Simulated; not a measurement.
# Notes on AsSe$_{2}$F

```yaml
crystal:
  lattice:
    - [5.51581, 0.00000, 0.00000]
    - [-0.14670, 5.54324, 0.00000]
    - [-0.08049, -0.26522, 5.53503]
  atoms:
    - { symbol: F, position: [0.28051, 0.71827, 0.05509] }
    - { symbol: F, position: [0.71949, 0.28173, 0.94491] }
    - { symbol: As, position: [0.19532, 0.25035, 0.46241] }
    - { symbol: As, position: [0.80468, 0.74965, 0.53759] }
    - { symbol: Se, position: [0.24050, 0.73007, 0.50507] }
    - { symbol: Se, position: [0.75950, 0.26993, 0.49493] }
    - { symbol: Se, position: [0.25594, 0.26957, 0.03252] }
    - { symbol: Se, position: [0.74406, 0.73043, 0.96748] }
```

Level: r2SCAN, no spin polarisation; 500 eV; 3×3×3 (shifted by 0, 0.5, 0.5 steps) mesh; fermi-dirac occupations (width 0.1 eV); the program, fixed geometry.

At the Fermi level: It is a metal, with about 13 states/eV a cell as the mean within 0.25 eV of the Fermi level, mostly Se p (76 %) and F p (19 %).
Forces: The largest is on Se7 (and as large on other atoms): 1.24 eV/Å, components (-0.28, -0.22, 1.18). It makes 7° with the line to a nearest neighbour, As3 at 2.42 Å, pointing towards it.
Charges: Bader charges in e: As +0.50, Se -0.09 to +0.19, F -0.60. In the mean As gives up most and F takes most.
Formation energy: 0.11 eV an atom against the elements' usual phases (free molecules for gases, crystals otherwise, with no correction for O₂ or N₂), so at this geometry it isn't bound against them. Relaxing would lower it.
Contacts: As–Se at 2.42 Å: least valence density 0.60 e/Å³ and ELF 0.70 there. F–Se at 2.49 Å: least valence density 0.26 e/Å³ and ELF 0.18 there. These are pseudo-fields; inside the PAW spheres they differ from the all-electron ones.

Origin: a known structure type with other elements, at an estimated volume, so it need not be a known compound. Caveats: many states at the Fermi level without spin polarisation, so a magnetic state may lie lower; the k mesh is coarse if the cell is a metal.

Time and hardware: the run behind this (8 atoms in its input) took 2.5 min on one thread (processor not recorded). The program was a development build.
